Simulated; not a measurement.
# Calculated with an electronic-structure code: YP, settings compared

Input:

```yaml
crystal:
  lattice:
    - [0.0, 2.807998, 2.807998]
    - [2.807998, 0.0, 2.807998]
    - [2.807998, 2.807998, 0.0]
  atoms:
    - { symbol: "Y", position: [0.5, 0.5, 0.5] }
    - { symbol: P, position: [0.0, 0.0, 0.0] }
  symmetry: { tolerance: 0.0003 }
kpoints:
  mp_grid: { grid: [6, 6, 6], shift: [0, 0, 0] }
magnetization:
  spin_polarized: false
scf:
  occupations: { method: fermi_dirac, width: 0.0962 }
hamiltonian:
  pseudopotentials: { kind: paw }
  xc: r2scan
basis:
  ecutwfc: 500
output:
  forces: true
  stress: true
  eigenvalues: true
```

Run with:

```bash
dft run input.yaml --threads 1 --pin off --max-ram 2560MiB --backend cpu --events-out ev --progress --plain --runs-dir out
```

Origin of the cell: a known structure type with other elements, at an estimated volume, so it need not be a known compound.

Output of this run (shortened):

```
Pseudopotentials: kind: paw
Pseudopotential: Y, paw, valence charge 11, recommended cutoff 500 eV (meta_gga), Y.paw
Pseudopotential: P, paw, valence charge 5, recommended cutoff 500 eV (meta_gga), P.paw
Functional definition: r2SCAN
  exchange = r2scan_x(k0 = k0, k1 = k1, a1 = a1)
  correlation = r2scan_c
Crystal: 2 atoms, lattice volume = 44.281 Å³
Basis set: ecut = 500 eV, 1139 PW (Γ), exchange–correlation on 120×120×120 points (64 copies of the dense FFT grid, shifted against one another)
Bands: 12, of which v1, the nominal top of the filled ones, is band 8 counted from 1 (7 counted from 0)
Symmetry: 48 space group operations
Space group: Fm-3m (ITA 225), of the structure as read, at distance tolerance 1.1e-3 Å
[… 7 lines left out …]
Initial density: superposition of atomic densities (neutral atoms: chi_scale 0, normalization atom), corrected by the library's trained network
Functional: x = r2scan, c = r2scan; τ floored in thin density (d = 2e-4 eV/Å³)
SCF iter   1: F=—  HF=-4622.595597 eV  Δρ=5.68e-3  dr2=2.07e-2  dr2_τ=1.24e-2
SCF iter   2: F=—  HF=-4622.637147 eV  Δρ=2.68e-3  dr2=1.46e-3  dr2_τ=4.63e-4
SCF iter   3: F=—  HF=-4622.637801 eV  Δρ=1.26e-3  dr2=3.89e-4  dr2_τ=1.64e-5
SCF iter   4: F=—  HF=-4622.637965 eV  Δρ=1.69e-4  dr2=2.38e-5  dr2_τ=6.99e-7
SCF iter   5: F=—  HF=-4622.637960 eV  Δρ=4.11e-5  dr2=1.25e-6  dr2_τ=3.45e-8
SCF iter   6: F=-4622.637959 eV  HF=-4622.637959 eV  Δρ=4.43e-6  dr2=1.39e-8  dr2_τ=5.75e-10
SCF 1 converged in 6 iterations: F = -4622.637959 eV  dr2 = 1.39e-8
SCF converged after 6 iterations
Free energy (F): -4622.637959 eV
Harris-Foulkes:  -4622.637959 eV  (|F-HF|=1.79e-9)
Internal energy: -4622.632667 eV  (E = F + TS)
E sigma→0 (E₀):  -4622.635313 eV
Entropy (-TS):   -0.005293 eV (-2.646 meV/atom)
Fermi energy:    9.657209 eV
--- Per-component energies (eV) ---
  E_band       = -100.752382
  E_kinetic    = 377.337950
  E_local      = -620.596538  (includes V_loc(G=0)·N_el)
  E_nonlocal   = 83.082916
  E_hartree    = 195.992868
  E_xc         = -228.839139
  E_vxc        = -289.987203  (∫ρ·V_xc dr)
  E_paw        = -3417.517713  (= ΣΔE_a)
  E_vpaw       = -57.408401  (= ΣTr[D̂ρ^β])
  E_aug_tail   = 0.000004  (compensation charges beyond the density's cutoff)
  E_vtau       = 14.832639  (kinetic-family band-sum trace: ∫τ·v_τ [+ j·A + Jᵃ·Aᵃ] dr)
  E_ewald      = -1011.848219
  E_core_change = -0.244796  (= ΣΔE_core)
  E_smearing   = -0.005293  (= −TS)
  Σ components = -4622.637959   (vs F -4622.637959, Δ=0.00e0)
--- Forces (eV/Å), atoms counted from 1 ---
  atom   1  Y      0.000000    -0.000000     0.000000
  atom   2  P     -0.000000    -0.000000     0.000000
  max |Σ_I F_I| component: 0.0 eV/Å
--- Stress (GPa, compression-positive) ---
        3.426219      -0.000000      -0.000000
        0.000000       3.426219       0.000000
       -0.000000       0.000000       3.426219
  P = ⅓ Tr σ = 3.4262 GPa (34.262 kbar)
```

The same input was run again with these changes:

1. `kpoints.mp_grid.shift` [0, 0, 0] → [0.5, 0.5, 0.5]
2. `hamiltonian.dispersion` default → d4
3. `hamiltonian.hubbard` default → { sites: [{ species: "Y", l: d, u_eff: 6.0 }], double_counting: fll }; `scf.convergence.dr2_threshold` default → 1.0e-11
4. `scf.algorithm` default → density_mixing; `basis.ecutwfc` 500 → "500 eV"; `scf.initial_density.chi_scale` default → 0.1

```tsv
run	end	SCF iterations	P (GPa)	max force component (eV/Å)	gap on mesh (eV)	moment (μB)	ΔE(σ→0) (meV/atom)
base	converged	6	3.43	0.000	none	–	0
1	converged	6	3.48	0.000	–	–	0.01
2	converged	6	2.61	0.000	none	–	–
3	converged	10	13.82	0.000	1.19	–	–
4	converged	7	3.43	0.000	none	–	0.00
```

Energies are compared only where functional, datasets, charge and starting cell are the same.

Caveats of the base run: the k mesh is coarse if the cell is a metal.

Run 1: the k mesh keeps only part of the crystal's symmetry.

The base run took 1.2 s of wall time on 1 CPU thread(s) of a shared host, from the program's own first density.
